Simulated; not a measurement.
# Al3V: the cost of one run

Program: an electronic-structure code. Level of theory: DFT PBE, scalar-relativistic, plane waves, PAW. These are calculated values, not measurements.

## (1) The structure to begin with

The structure is tetragonal, space group I4/mmm (No. 139). Conventional cell: a = 3.741 Å, b = 3.741 Å, c = 8.238 Å, α = 90.00°, β = 90.00°, γ = 90.00°. Al (site symmetry 4/mmm) is surrounded by 4 V at 2.65 Å and 8 Al at 2.78 Å. Al (site symmetry -4m2) is surrounded by 8 Al at 2.65 to 2.78 Å and 4 V at 2.78 Å. Around V (site symmetry 4/mmm) lie 12 Al at 2.65 to 2.78 Å.

As a file:

```cif
data_structure
_symmetry_space_group_name_H-M 'P 1'
_symmetry_Int_Tables_number 1
_cell_length_a 4.8954
_cell_length_b 4.8954
_cell_length_c 4.8954
_cell_angle_alpha 135.068
_cell_angle_beta 135.068
_cell_angle_gamma 65.424
_cell_volume 57.66
loop_
_atom_site_label
_atom_site_type_symbol
_atom_site_fract_x
_atom_site_fract_y
_atom_site_fract_z
_atom_site_occupancy
Al1 Al 0.50000 0.50000 0.00000 1
Al2 Al 0.75000 0.25000 0.50000 1
Al3 Al 0.25000 0.75000 0.50000 1
V1 V 0.00000 0.00000 0.00000 1
```

This is candidate A: structure listed in a database for this formula (I4/mmm, No. 139).

(A quick probe on a coarse mesh, which set the mesh and smearing, is not shown.)

## (3) The relaxation (candidate A)

input.yaml reads:

```yaml
crystal:
  lattice:
    - [-1.8707112942, 1.8707112942, 4.1189881939]
    - [1.8707112942, -1.8707112942, 4.1189881939]
    - [1.8707112942, 1.8707112942, -4.1189881939]
  atoms:
    - { symbol: Al, position: [0.5, 0.5, 0.0] }
    - { symbol: Al, position: [0.75, 0.25, 0.5] }
    - { symbol: Al, position: [0.25, 0.75, 0.5] }
    - { symbol: V, position: [0.0, 0.0, 0.0] }
basis:
  ecutwfc: 420
kpoints:
  mp_grid: { grid: [18, 18, 18] }
hamiltonian:
  xc: pbe
scf:
  occupations: { method: gaussian, width: 0.1 }
output:
  forces: true
  stress: true
  eigenvalues: true
relax:
  adjacent_minimum: "off"
  f_tol: 0.01
  max_steps: 80
  cell: { stress_tol: 0.05 }
```

Run with:

```console
$ dft run input.yaml --threads 1 --pin off --max-ram 2560MiB --backend cpu --events-out ev --progress --plain --runs-dir out
```

What time and memory should one allow on 1 thread of Arm Neoverse V2, shared host?

About 81 s, with a peak of 0.66 GiB.
